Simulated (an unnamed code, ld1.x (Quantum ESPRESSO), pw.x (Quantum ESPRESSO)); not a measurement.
From atom to crystal: TM potential for Ir

* Element: Ir (Z = 77)
* Generator: ld1.x (Quantum ESPRESSO) 7.5
* Type: norm-conserving Troullier–Martins (Kleinman–Bylander form)
* Functional: LDA (PW92)
* Relativity: scalar-relativistic
* Frozen core: [Xe] 4f14
* Valence charge: 9
* Reference configuration: 5d7 6s2 6p0
* Partial waves: 6s (bound): rc 2.50 bohr; 6p (bound, empty): rc 3.35 bohr; 5d (bound): rc 2.35 bohr; 5f channel at 0.2 Ry: rc 2.80 bohr
* Local potential: all-electron potential smoothed inside 2.40 bohr (lloc = -2)
* Core correction: a·sin(br)/r model core inside 1.90 bohr

Crystal test: sc Ir in pw.x 7.5, no spin, 13³ k-points, Fermi–Dirac smearing 0.01 Ry, cutoffs 50/200 Ry. The reference is all-electron LAPW (unnamed code) with the same functional, mesh and smearing; V0 and B0 come from Birch–Murnaghan fits to the pressures at five volumes. Errors are pseudo minus all-electron; Δ is the rms difference of the E(V) curves that follow from these fits, minima aligned, over ±6 % about the mean V0. Mesh and smearing are coarse, so the numbers serve the comparison and aren't converged zero-temperature values; the lattice is a test structure that the element need not adopt.

All-electron: a0 = 2.529 Å (V0 = 16.17 Å³/atom), B0 = 288.0 GPa.

How far does the potential miss the all-electron equation of state?

mean pressure error (GPa): -1.29; a0 (Å): 2.525; a0 error (%): -0.14; B0 error (%): -0.3; Δ (meV/atom): 4.4. The largest radius (3.35 bohr) exceeds half the bond length (2.38 bohr), so the spheres overlap, which is one possible source of error among others.

```tsv
V (Å³/atom)	P all-electron (GPa)	P pseudo (GPa)
15.253	19.40	17.70
15.655	10.09	8.64
16.056	2.06	0.81
16.457	-4.87	-5.97
16.859	-10.85	-11.82
```

At the middle volume, how do free energy and pressure move when the wave cutoff is lowered (ecutrho kept at four times it)?

```json
{"cutoff (Ry)": "22", "shift of F (meV/atom)": "+4333.2", "shift of P (GPa)": "-175.56"}
{"cutoff (Ry)": "30", "shift of F (meV/atom)": "+365.8", "shift of P (GPa)": "-26.59"}
{"cutoff (Ry)": "40", "shift of F (meV/atom)": "+3.1", "shift of P (GPa)": "-0.19"}
```

The run at the middle volume (84 k-points, 6 iterations) took about 6.2 s on one core of a shared host (Neoverse-V1, 64 threads, 503 GiB, load 12).
